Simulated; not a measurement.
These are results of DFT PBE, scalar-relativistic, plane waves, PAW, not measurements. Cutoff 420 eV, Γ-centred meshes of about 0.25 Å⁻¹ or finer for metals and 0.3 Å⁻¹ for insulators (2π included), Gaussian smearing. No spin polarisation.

These are static total energies at zero pressure.

Two forms of Au2S3 were relaxed alike.

A.

```yaml
crystal:
  lattice:
    - [0.00000, 5.92974, 3.05740]
    - [3.66709, 0.00000, 3.05740]
    - [3.66709, 5.92974, 0.00000]
  atoms:
    - { symbol: S, position: [0.65512, 0.65512, 0.34488] }
    - { symbol: S, position: [0.55501, 0.29138, 0.70862] }
    - { symbol: S, position: [0.29138, 0.55501, 0.44499] }
    - { symbol: Au, position: [0.96979, 0.96979, 0.53021] }
    - { symbol: Au, position: [0.46979, 0.46979, 0.03021] }
```

B.

```yaml
crystal:
  lattice:
    - [3.74299, 0.00000, 0.00000]
    - [-1.87150, 3.24153, 0.00000]
    - [0.00000, 0.00000, 8.45211]
  atoms:
    - { symbol: S, position: [0.66667, 0.33333, 0.32254] }
    - { symbol: S, position: [0.33333, 0.66667, 0.67746] }
    - { symbol: S, position: [0.00000, 0.00000, 0.00000] }
    - { symbol: Au, position: [0.66667, 0.33333, 0.81566] }
    - { symbol: Au, position: [0.33333, 0.66667, 0.18434] }
```

Question: Which is lower in energy, and by how much?

Answer: A is lower, by 223 meV/atom. A has space group Fmm2 (No. 42), 26.6 Å³/atom and a gap of 0.88 eV on its mesh; B has space group P-3m1 (No. 164), 20.5 Å³/atom and no gap. Counting S atoms around Au (those within 1.25 times the shortest such distance or 1.15 times the sum of covalent radii), A has Au 2 and B has Au 6. A holds S–S units of three or more atoms (shortest 2.11 Å); in B the shortest S–S distance is 3.48 Å. In A, S on a site of symmetry mm2 has 2 S at 2.11 Å; S on a site of symmetry m has 1 S at 2.11 Å and 2 Au at 2.33 Å; Au is surrounded by 2 S at 2.33 Å. In B, S on a site of symmetry 3m has 3 Au at 2.46 Å; S on a site of symmetry -3m is surrounded by 6 Au at 2.66 Å; around Au lie 3 S at 2.46 Å and 3 S at 2.66 Å. Both come from trial cells of a structure search.

Weakly bound directions are ill-defined at this level, which has no dispersion term (P-3m1), and this can change margins and order among such cells. These runs have no spin–orbit coupling, which can matter for Au. Kohn–Sham gaps at this level usually fall short of measured ones. Trial moments fell under 0.15 μB along the way in P-3m1; another start might hold them. With atoms moved at random, A came back. B had no clear such test and can be a saddle point.

Wall times, where recorded: PBE single point (2 runs, 5 atoms), 11 s each on one thread; PBE cell relaxation (2 runs, 5 atoms), 65 to 83 s each on one thread; PBE phonon run, 18 min on 3 threads. They ran on Arm Neoverse V1. Launch command of the longest: `dft run input.yaml --threads 3 --pin off --max-ram 7680MiB --backend cpu --events-out ev --progress --plain --runs-dir out`. This isn't a like-for-like benchmark. The hosts were shared, and the program was a development build.
